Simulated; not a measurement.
Method: DFT PBE, scalar-relativistic, plane waves, PAW. Settings: cutoff 420 eV, Γ-centred meshes spaced at most about 0.3 Å⁻¹, and about 0.25 Å⁻¹ or finer for metals (2π included), Gaussian smearing. No spin polarisation in the final relaxations.

These are static total energies at zero pressure.

Compare these two cells of Zn3S2O, each relaxed at this level.

A. Space group I-4m2 (No. 119), tetragonal, a = 3.687 Å, c = 15.160 Å. Zn on a site of symmetry 2mm has 2 O at 2.08 Å and 2 S at 2.32 Å; around Zn on a site of symmetry -4m2 lie 4 S at 2.33 Å; S has 4 Zn at 2.32–2.33 Å; around O lie 4 Zn at 2.08 Å.

B. Space group I4/mmm (No. 139), tetragonal, a = 3.489 Å, c = 15.318 Å. Around Zn on a site of symmetry 4mm lie 1 O at 2.00 Å and 4 S at 2.49 Å; around Zn on a site of symmetry 4/mmm lie 2 S at 2.35 Å and 4 O at 2.47 Å; S is surrounded by 1 Zn at 2.35 Å and 4 Zn at 2.49 Å; O has 2 Zn at 2.00 Å and 4 Zn at 2.47 Å.

Question: Which is lower in energy, and by how much?

Answer: A is lower, by 256 meV/atom. A has S and O ordered on zinc blende sites, space group I-4m2 (No. 119), 17.2 Å³/atom and a gap of 1.11 eV on its mesh; B has S and O ordered on rock salt sites, space group I4/mmm (No. 139), 15.5 Å³/atom and no gap. Counting O or S atoms around Zn (for each partner element, those within 1.25 times its shortest distance or 1.15 times the sum of covalent radii, where it is the nearest in units of that sum or under 1.3; a slash parts the counts of unlike sites), A has Zn 4 and B has Zn 2/5. Both come from invented guesses.

Weakly bound directions are ill-defined at this level, which has no dispersion term (I4/mmm), and this can change margins and order among such cells. Kohn–Sham gaps at this level usually fall short of measured ones. The zero gap of I4/mmm may come from the functional, which often closes small gaps. Cells relaxed within their symmetry can be saddle points.

Time and hardware: of two of the runs behind this (PBE cell relaxation; inputs of 6 atoms), the shorter needed 5.4 min of wall time and the longer 17 min, on one thread of Intel Xeon at 2.5 GHz (Skylake/Cascade Lake). Launch command: `dft run input.yaml --threads 1 --pin off --max-ram 2560MiB --backend cpu --events-out ev --progress --plain --runs-dir out`. The hosts were shared, and the program was a development build.
